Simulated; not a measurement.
# BeBr2: a single-point run

Wanted: a converged single-point run for BeBr2, and a check of what comes out. The structure is shown as the input types it. The cell is built on a prototype (CdCl2 type) and needn't be the phase found in nature.

Program: an electronic-structure code. Level of theory: density functional or hybrid calculation with the settings of its input, plane waves (as first typed). These are calculated values, not measurements.

1 further run of the same task is left out (it didn't finish).

## (1) Starting point

The structure is trigonal, space group R-3m (No. 166). The conventional cell has a = 3.486 Å, b = 3.486 Å, c = 18.339 Å, α = 90.00°, β = 90.00°, γ = 120.00°. Be (site symmetry -3m) is surrounded by 6 Br at 2.43 Å. Br (site symmetry 3m) has 3 Be at 2.43 Å as nearest neighbours.

As a file:

```
CELL_PARAMETERS angstrom
1.74279 1.00620 6.11286
-1.74279 1.00620 6.11286
0.00000 -2.01240 6.11286
ATOMIC_POSITIONS crystal
Be 0.00000 0.00000 0.00000
Br 0.25883 0.25883 0.25883
Br 0.74117 0.74117 0.74117
```

## (2) Running it

input.yaml

```yaml
crystal:
  lattice:
    - [1.7427891392, 1.0061997786, 6.1128583048]
    - [-1.7427891392, 1.0061997786, 6.1128583048]
    - [0.0, -2.0123995573, 6.1128583048]
  atoms:
    - { symbol: Be, position: [0.0, 0.0, 0.0] }
    - { symbol: Br, position: [0.2588313408, 0.2588313408, 0.2588313408] }
    - { symbol: Br, position: [0.7411686592, 0.7411686592, 0.7411686592] }
kpoints:
  mp_grid: { grid: [6, 6, 6] }
hamiltonian:
  xc: pbe
scf:
  occupations: { method: fixed }
  n_extra_bands: 4
  convergence: { dr2_threshold: 0.01 }
  max_iter: 57
output:
  forces: true
  stress: true
  eigenvalues: true
```

Command:

```sh
$ dft run input.yaml --threads 4 --pin off --max-ram 3686MiB --backend cpu --events-out ev --progress --plain --runs-dir out
```

Q: Will this input give a usable result? If not, why, and what should change?

This run ends as converged, with warnings (force scf threshold loose, stress scf threshold loose). Its log warns: «scf.convergence.dr2_threshold = 1e-2 eV is looser than this run's default, which is 1e-7 eV or tighter. The error in the forces grows as the threshold's square root ...»

The threshold asked is loose, but the program put off the close and ended at dr2 = 5.7e-9, so little accuracy was lost here.

The test: delete scf.convergence.dr2_threshold (the default then holds).

Time and hardware: of two timed runs behind this (inputs of 3 atoms), the shorter took 3.3 s of wall time and the longer 3.6 s, on 4 threads (processor not recorded). Among them: PBE single point, 3.3 s. The program was a development build.
